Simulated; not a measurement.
All numbers below come from an electronic-structure code, DFT PBE, scalar-relativistic, plane waves, PAW. All cells share a 420 eV cutoff and Γ-centred k meshes spaced at most about 0.3 Å⁻¹ (about 0.25 or finer for metals, 2π included). No spin polarisation.

Each guess is relaxed in cell and atoms at zero pressure, on a coarse mesh first where it starts far from rest and then on a converged one. The steps can't lower the symmetry of the start, but it can rise. Energies are static (0 K, no zero-point motion).

Two unrelaxed guesses for Sn₃W:

A.

```
CELL_PARAMETERS angstrom
4.55143 0.00000 0.00000
0.00000 4.55143 0.00000
0.00000 0.00000 4.16003
ATOMIC_POSITIONS crystal
Sn 0.00000 0.50000 0.50000
Sn 0.50000 0.00000 0.50000
Sn 0.50000 0.50000 0.00000
W 0.00000 0.00000 0.00000
```

B.

```
CELL_PARAMETERS angstrom
5.98323 0.00000 0.00000
0.00000 5.98323 0.00000
0.00000 0.00000 5.98323
ATOMIC_POSITIONS crystal
Sn 0.25000 0.00000 0.50000
Sn 0.50000 0.75000 0.00000
Sn 0.75000 0.00000 0.50000
Sn 0.50000 0.25000 0.00000
Sn 0.00000 0.50000 0.75000
Sn 0.00000 0.50000 0.25000
W 0.00000 0.00000 0.00000
W 0.50000 0.50000 0.50000
```

Problem. Where do they end, and which end is lower?

Solution. B ends lower, by 151 meV/atom. A: P4/mmm at 21.5 Å³/atom → P4/mmm at 22.1 Å³/atom; B: Pm-3n at 26.8 Å³/atom → Pm-3n (A15 type) at 21.6 Å³/atom. Counting all near atoms (those within 1.25 times the shortest distance at each site; a plus sign parts nearer from farther groups), the end of A has Sn 8+6, W 8+6 and the end of B has Sn 2+12, W 12. End of A. Conventional cell: a = 4.952 Å, c = 3.604 Å. Around Sn on a site of symmetry mmm lie 4 Sn at 3.06 Å, 4 W at 3.06 Å and 6 Sn at 3.50–3.60 Å; Sn on a site of symmetry 4/mmm is surrounded by 8 Sn at 3.06 Å, 4 W at 3.50 Å and 2 Sn at 3.60 Å; around W lie 8 Sn at 3.06 Å, 4 Sn at 3.50 Å and 2 W at 3.60 Å. End of B. Conventional cell: a = 5.573 Å. Sn is surrounded by 2 Sn at 2.79 Å, 4 W at 3.12 Å and 8 Sn at 3.41 Å; around W lie 12 Sn at 3.12 Å.

Ends held by symmetry can be saddle points. Neither end is the lowest form computed: that has the ReO3 type, space group Pm-3m (No. 221) and lies 212 meV/atom below the better end. Even the lowest of the cells shown lies +0.63 eV/atom against the elements. These runs have no spin–orbit coupling, which can matter for W.

Some candidate types were left out of the draw beforehand, so a known form may be missing.
